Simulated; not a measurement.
This guess for Mg4S is about to be relaxed.

```
Mg S
1.0
     3.40000    0.00000    0.00000
    -1.70000    2.94449    0.00000
     0.00000    0.00000   18.80000
Mg S
8 2
Direct
  0.00000 0.00000 0.74100
  0.66667 0.33333 0.62100
  0.00000 0.00000 0.00000
  0.66667 0.33333 0.13800
  0.33333 0.66667 0.86200
  0.00000 0.00000 0.25900
  0.33333 0.66667 0.37900
  0.00000 0.00000 0.50000
  0.33333 0.66667 0.06900
  0.66667 0.33333 0.93100
```

Computed with DFT PBE, scalar-relativistic, plane waves, PAW. Cutoff 420 eV, Gaussian smearing, Γ-centred meshes. Cell and atoms relax first on a coarse mesh, the cell is then made exact in the group found at 0.06 to 0.08 Å, and last on a converged mesh; the steps can't lower the symmetry of their start. No spin polarisation.

A guess keeps its type if space group and coordination stay and the shape of the cell changes little (axis ratios within about 15 %, angles within 6°); the volume may change.

Question: Does this structure survive the relaxation?

Answer: It keeps its type. The symmetry stays P-3m1 (No. 164). The volume per atom grows by 19.4 %, from 18.8 to 22.5 Å³. The shortest distance goes from 2.35 Å (Mg–S) to 2.55 Å (Mg–S). The ratio c/a of the conventional cell changes by a factor of 1.09. Counting neighbours within 15 % of an atom's shortest distance, the start has Mg 3/6/12, S 6 and the end Mg 3/6/12, S 6.

The last run used a 12×12×2 mesh (in the run's order of axes) for its 10-atom cell and Gaussian smearing of 0.10 eV. A later test with randomly moved atoms ended 3 meV/atom higher, in P-3m1 at a loose tolerance, which is no clear verdict on its stability.

In counts of neighbours, a slash parts the counts of unlike sites.

Timing: of two of the runs behind this (PBE cell relaxation; inputs of 10 atoms), the shorter took 35 s of wall time and the longer 3.7 min, on one thread of AMD EPYC (Zen 3). Launch command: `dft run input.yaml --threads 1 --pin off --max-ram 2560MiB --backend cpu --events-out ev --progress --plain --runs-dir out`. The hosts were shared with other jobs. The program was a development build.
